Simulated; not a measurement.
Method: DFT PBE, scalar-relativistic, plane waves, PAW. All cells share a 420 eV cutoff and Γ-centred k meshes spaced about 0.3 Å⁻¹ or finer (0.25 for metals, 2π included). No spin polarisation.

Structures of Ge₄S, relaxed with PBE:

A.

```cif
data_structure
_symmetry_space_group_name_H-M 'Pmma'
_symmetry_Int_Tables_number 51
_cell_length_a 3.8496
_cell_length_b 4.1068
_cell_length_c 16.0722
_cell_angle_alpha 90.000
_cell_angle_beta 90.000
_cell_angle_gamma 90.000
_cell_volume 254.09
loop_
_atom_site_label
_atom_site_type_symbol
_atom_site_symmetry_multiplicity
_atom_site_Wyckoff_symbol
_atom_site_fract_x
_atom_site_fract_y
_atom_site_fract_z
_atom_site_occupancy
Ge1 Ge 2 e 0.25000 0.00000 0.68310 1
Ge2 Ge 2 f 0.25000 0.50000 0.77112 1
Ge3 Ge 2 e 0.75000 0.00000 0.95332 1
Ge4 Ge 2 f 0.75000 0.50000 0.86436 1
S1 S 2 e 0.75000 0.00000 0.60019 1
```

B.

```cif
data_structure
_symmetry_space_group_name_H-M 'P-6m2'
_symmetry_Int_Tables_number 187
_cell_length_a 4.1450
_cell_length_b 4.1450
_cell_length_c 8.5619
_cell_angle_alpha 90.000
_cell_angle_beta 90.000
_cell_angle_gamma 120.000
_cell_volume 127.39
loop_
_atom_site_label
_atom_site_type_symbol
_atom_site_symmetry_multiplicity
_atom_site_Wyckoff_symbol
_atom_site_fract_x
_atom_site_fract_y
_atom_site_fract_z
_atom_site_occupancy
Ge1 Ge 2 g 0.00000 0.00000 0.73933 1
Ge2 Ge 2 h 0.33333 0.66667 0.35260 1
S1 S 1 a 0.00000 0.00000 0.00000 1
```

C.

```cif
data_structure
_symmetry_space_group_name_H-M 'R-3m:H'
_symmetry_Int_Tables_number 166
_cell_length_a 4.1538
_cell_length_b 4.1538
_cell_length_c 25.6917
_cell_angle_alpha 90.000
_cell_angle_beta 90.000
_cell_angle_gamma 120.000
_cell_volume 383.89
loop_
_atom_site_label
_atom_site_type_symbol
_atom_site_symmetry_multiplicity
_atom_site_Wyckoff_symbol
_atom_site_fract_x
_atom_site_fract_y
_atom_site_fract_z
_atom_site_occupancy
Ge1 Ge 6 c 0.00000 0.00000 0.91304 1
Ge2 Ge 6 c 0.66667 0.33333 0.78470 1
S1 S 3 a 0.00000 0.00000 0.00000 1
```

With PBE the energies per atom relative to A are: B +152 meV, C +133 meV.

Question: What do the differences become with r2SCAN (500 eV) at these PBE geometries?

Answer: The order stays A < C < B.

```json
{"cell": "A", "group": "Pmma", "coarse PBE screen (meV/atom, to 10)": "0", "PBE, fine mesh (meV/atom)": "0", "r2SCAN at the PBE cell (meV/atom)": "0", "r2SCAN pressure (GPa)": "-2.6", "gap PBE (eV)": "0.00", "gap r2SCAN (eV)": "0.00"}
{"cell": "B", "group": "P-6m2", "coarse PBE screen (meV/atom, to 10)": "120", "PBE, fine mesh (meV/atom)": "152", "r2SCAN at the PBE cell (meV/atom)": "167", "r2SCAN pressure (GPa)": "-2.7", "gap PBE (eV)": "0.00", "gap r2SCAN (eV)": "0.00"}
{"cell": "C", "group": "R-3m", "coarse PBE screen (meV/atom, to 10)": "120", "PBE, fine mesh (meV/atom)": "133", "r2SCAN at the PBE cell (meV/atom)": "152", "r2SCAN pressure (GPa)": "-2.7", "gap PBE (eV)": "0.00", "gap r2SCAN (eV)": "0.00"}
```

Energies count from A, gaps are read on the mesh, and pressure is positive in compression.

For metals, differences of a few meV/atom aren't resolved. Weakly bound directions are ill-defined at this level, which has no dispersion term (Pmma), and this can change margins and order among such cells. With atoms moved at random, A came back. B and C had no clear such test and can be saddle points.

Wall times, where recorded: r2SCAN single point (3 runs, 5 to 10 atoms), 23 to 46 s each on one thread; PBE cell relaxation (3 runs, 5 to 10 atoms), 55 s to 3.5 min each on one thread; PBE phonon run, 25 min on 3 threads. They ran on Intel Xeon 6975P-C (Granite Rapids). Launch command of the longest: `dft run input.yaml --threads 3 --pin off --max-ram 7680MiB --backend cpu --events-out ev --progress --plain --runs-dir out`. Each time covers all that its run computed. The hosts were shared, and the program was a development build.
